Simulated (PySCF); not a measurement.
Runs of PySCF 2.14.0 on CO. The cell holds a molecule in a box, 2 atoms: a = 10.000 Å, b = 10.000 Å, c = 10.000 Å, α = 90.00°, β = 90.00°, γ = 90.00°. 

| task | level | frozen core bands | conv_tol | exxdiv | grid for exchange and correlation | three-centre integrals | gap on the mesh (eV) |
| --- | --- | --- | --- | --- | --- | --- | --- |
| excitation energies (Tamm-Dancoff) | PBE0 | 2 | 1e-08 Ha | ewald | Becke, atom-centred | read from an earlier run's file | (b) |
| atomic charges | X3LYP+D3(BJ) | - | 1e-07 Ha | ewald | Becke, atom-centred | read from an earlier run's file | 9.82 |
| atomic charges | PBE | - | 1e-07 Ha | - | Becke, atom-centred | - | 7.12 |
| CCSD(T) correlation energy | HF | 2 | 1e-08 Ha | ewald | - | read from an earlier run's file | 19.24 |
| atomic charges | SOGGA11 | - | 1e-07 Ha | - | Becke, atom-centred | read from an earlier run's file | (a) |

Alike in all rows: potentials or basis cc-pvdz (all-electron); no spin polarisation; cell as given; k mesh 1 × 1 × 1; smearing fixed.

Q: Fill in the values left out.

A: (a) 7.10; (b) 10.20.

Caveats: this is a molecule in a periodic box at the Γ point, so its band gap is the HOMO-LUMO gap; the basis of atomic orbitals isn't converged, which shifts pressures, moduli and gaps; the basis is small and the box finite, so much correlation energy is missing and levels can be off by tenths of an eV (some runs); the iterative solver can pass over a root and still report convergence (some runs).

Timing: 5 timed runs behind this (inputs of 2 atoms) needed 3 to 5.4 s of wall time each (median 3.3 s), on 2 threads of Intel Xeon at 2.7 GHz. The hosts were shared with other jobs.
